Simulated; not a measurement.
These are results of DFT PBE, scalar-relativistic, plane waves, PAW, not measurements. All cells share a 420 eV cutoff and Γ-centred k meshes spaced at most about 0.3 Å⁻¹ (about 0.25 or finer for metals, 2π included). Spin is collinear in cells that carry moments; the others ran without spin or lost their moments.

Each guess is relaxed in cell and atoms at zero pressure, on a coarse mesh first where it starts far from rest and then on a converged one. The steps can't lower the symmetry of the start, but it can rise. Energies are static (0 K, no zero-point motion).

Two unrelaxed guesses for Sc₅Te:

A.

```
Sc Te
1.0
     3.45298    0.00000    0.00000
    -1.72649    2.99037    0.00000
     0.00000    0.00000   16.37808
Sc Te
5 1
Cartesian
  1.7265 0.9968 13.9766
  0.0000 0.0000 11.0724
  1.7265 0.9968 8.1890
  0.0000 0.0000 5.3057
  1.7265 0.9968 2.4015
  0.0000 0.0000 0.0000
```

B.

```
Sc Te
1.0
     5.66901    0.00000    0.00000
    -2.83451    4.90951    0.00000
     0.00000    0.00000    4.79105
Sc Te
5 1
Cartesian
  2.8345 0.0000 2.3955
  1.4173 2.4548 2.3955
  -1.4173 2.4548 2.3955
  0.0000 3.2730 0.0000
  2.8345 1.6365 0.0000
  0.0000 0.0000 0.0000
```

Question: Where do they end, and which end is lower?

Answer: A ends lower, by 0.58 eV/atom. A: P-6m2 at 28.2 Å³/atom → P-6m2 at 25.5 Å³/atom; B: P6/mmm at 22.2 Å³/atom → P6/mmm (CaCu5 type) at 27.5 Å³/atom. Counting Sc atoms around Te (those within 1.25 times the shortest such distance or 1.15 times the sum of covalent radii, 1.27 where that leaves under three; a plus sign parts nearer from farther groups), the end of A has Te 6 and the end of B has Te 6+12. End of A. Conventional cell: a = 3.512 Å, c = 14.326 Å. Sc on a site of symmetry 3m has 3 Te at 2.92 Å, 3 Sc at 3.27 Å and 6 Sc at 3.51 Å; Sc on a second site of symmetry 3m has 6 Sc at 3.22–3.27 Å and 6 Sc at 3.51 Å; Te is surrounded by 6 Sc at 2.92 Å and 6 Te at 3.51 Å; 1 more site not described. End of B. Conventional cell: a = 5.873 Å, c = 5.524 Å. Around Sc on a site of symmetry mmm lie 4 Sc at 2.94 Å and 4 Sc at 3.24 Å; Sc on a site of symmetry -6m2 has 9 Sc at 3.24–3.39 Å and 3 Te at 3.39 Å; Te is surrounded by 6 Sc at 3.39 Å and 12 Sc at 4.03 Å.

Ends held by symmetry can be saddle points. Neither end is the lowest form computed: that has space group P4/mmm (No. 123) and lies 99 meV/atom below the better end. Spin–orbit coupling, which can matter for Te, is left out. The magnetic state reached may not be the lowest. Some structure types and database cells were kept out of the candidates from the start, so a known form may be missing.
